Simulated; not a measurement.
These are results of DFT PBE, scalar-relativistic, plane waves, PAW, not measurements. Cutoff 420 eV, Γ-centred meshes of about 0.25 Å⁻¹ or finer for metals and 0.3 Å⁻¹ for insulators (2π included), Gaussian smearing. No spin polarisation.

Structures of BiN, relaxed with PBE:

A.

```cif
data_structure
_symmetry_space_group_name_H-M 'I4/mmm'
_symmetry_Int_Tables_number 139
_cell_length_a 3.5078
_cell_length_b 3.5078
_cell_length_c 14.1444
_cell_angle_alpha 90.000
_cell_angle_beta 90.000
_cell_angle_gamma 90.000
_cell_volume 174.04
loop_
_atom_site_label
_atom_site_type_symbol
_atom_site_symmetry_multiplicity
_atom_site_Wyckoff_symbol
_atom_site_fract_x
_atom_site_fract_y
_atom_site_fract_z
_atom_site_occupancy
Bi1 Bi 4 e 0.50000 0.50000 0.34346 1
N1 N 4 e 0.50000 0.50000 0.18793 1
```

B.

```cif
data_structure
_symmetry_space_group_name_H-M 'Fm-3m'
_symmetry_Int_Tables_number 225
_cell_length_a 5.1454
_cell_length_b 5.1454
_cell_length_c 5.1454
_cell_angle_alpha 90.000
_cell_angle_beta 90.000
_cell_angle_gamma 90.000
_cell_volume 136.22
loop_
_atom_site_label
_atom_site_type_symbol
_atom_site_symmetry_multiplicity
_atom_site_Wyckoff_symbol
_atom_site_fract_x
_atom_site_fract_y
_atom_site_fract_z
_atom_site_occupancy
Bi1 Bi 4 b 0.50000 0.00000 0.00000 1
N1 N 4 a 0.00000 0.00000 0.00000 1
```

With PBE the energies per atom relative to A are: B +120 meV.

Question: What do the differences become with r2SCAN (500 eV) at these PBE geometries?

Answer: The order stays A < B.

```tsv
cell	group	coarse PBE screen (meV/atom, to 10)	PBE, fine mesh (meV/atom)	r2SCAN at the PBE cell (meV/atom)	r2SCAN pressure (GPa)	gap PBE (eV)	gap r2SCAN (eV)
A	I4/mmm	0	0	0	-2.6	0.90	1.11
B	Fm-3m	50	120	171	-2.6	0.17	0.19
```

Energies count from A, gaps are read on the mesh, and pressure is positive in compression.

Even the lowest cell shown lies +0.68 eV/atom against the elements' standard structures at this level. No dispersion correction is applied, so the spacing and binding between layers, chains or molecules are poorly described (I4/mmm), and this can change margins and order among such cells. These runs have no spin–orbit coupling, which can matter for Bi. Kohn–Sham gaps at this level usually fall short of measured ones. The missing spin–orbit coupling can work the other way here. Small gaps are read on the mesh alone, and bands can cross between its points. Cells relaxed within their symmetry can be saddle points.

Wall times with 2 to 4 atoms in the input, where recorded: r2SCAN single point (2 runs), 5.2 to 47 s each; PBE cell relaxation (2 runs), 8.9 s to 1.9 min each. They ran on one thread of Arm Neoverse V1. Launch command: `dft run input.yaml --threads 1 --pin off --max-ram 2560MiB --backend cpu --events-out ev --progress --plain --runs-dir out`. Each time covers all that its run computed. The hosts were shared with other jobs. The program was a development build.
